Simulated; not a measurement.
## Single point on Cu3SnN

This is generated Cu3SnN in the cubic perovskite structure, strained and with atoms displaced, one atom being moved towards a neighbour.

PBE on LAPW, all electrons: scalar relativity, no spin–orbit coupling, point nuclei. Occupations are Fermi–Dirac at 0.15 eV on a coarse k-mesh, 2×2×2 (shift 0.5, 0.5, 0.5 mesh steps); the results hold for that mesh. In metals such a mesh can move stress, forces and moments by their own size. Spin-restricted. Holes or spare electrons on the non-metal atoms can carry spin, which this run forbids.

```
Sn Cu N
1.0
     4.88501    0.07957    0.01380
     0.07957    4.69551   -0.01875
     0.01380   -0.01875    4.85680
Sn Cu N
1 3 1
Cartesian
  4.2530 4.1884 3.4661
  6.6963 4.1423 3.4421
  4.1989 6.5550 3.5271
  4.1831 4.1680 6.1291
  6.7907 6.6025 5.8217
```

```tsv
atom	Fx (eV/Å)	Fy (eV/Å)	Fz (eV/Å)
Sn1	0.331	0.438	3.844
Cu2	0.059	-0.243	-0.049
Cu3	-0.325	-0.303	0.208
Cu4	-0.305	-0.035	-3.862
N5	0.240	0.143	-0.142
```

Stress (GPa; xx, yy, zz, yz, xz, xy; compression positive): -1.04, 4.05, 4.53, -0.22, 0.75, 1.10.

```json
{
 "All-electron free energy E − TS (its zero hangs on the relativistic scheme and nucleus)": "-304677.856 eV",
 "Pressure": "2.51 GPa",
 "Largest force": "3.883 eV/Å"
}
```

**Cu₃SnN, all-electron reference calculation**

This is generated Cu₃SnN in the cubic perovskite structure, strained and with atoms displaced.

Method as above, mesh 2×2×2 with shift 0.5, 0.5, 0.5. The run is spin-unpolarised. Holes or spare electrons on the non-metal atoms can carry spin, which this run forbids.

```
CELL_PARAMETERS angstrom
4.84722 0.16251 0.10957
0.16251 4.68660 0.03392
0.10957 0.03392 4.66977
ATOMIC_POSITIONS crystal
Sn 0.97016 0.98548 0.88598
Cu 0.48139 0.02821 0.84296
Cu 0.96669 0.51628 0.87896
Cu 0.98552 0.98838 0.33996
N 0.44283 0.50856 0.34672
```

Question: Give the forces on the atoms and the pressure.

Answer: 
Forces in eV/Å:
```
Sn1   0.594  2.856 -4.758
Cu2  -0.819  0.322 -0.269
Cu3  -0.084 -3.112  0.064
Cu4   0.579 -0.104  5.041
N5   -0.269  0.039 -0.078
```

Stress xx yy zz yz xz xy in GPa, positive in compression: -0.50 7.19 11.11 0.77 2.45 2.47.

```yaml
All-electron_free_energy_E_−_TS_its_zero_hangs_on_the_relativistic_scheme_and_nucleus: -304677.577 eV
Pressure: 5.93 GPa
Largest_force: 5.581 eV/Å
```
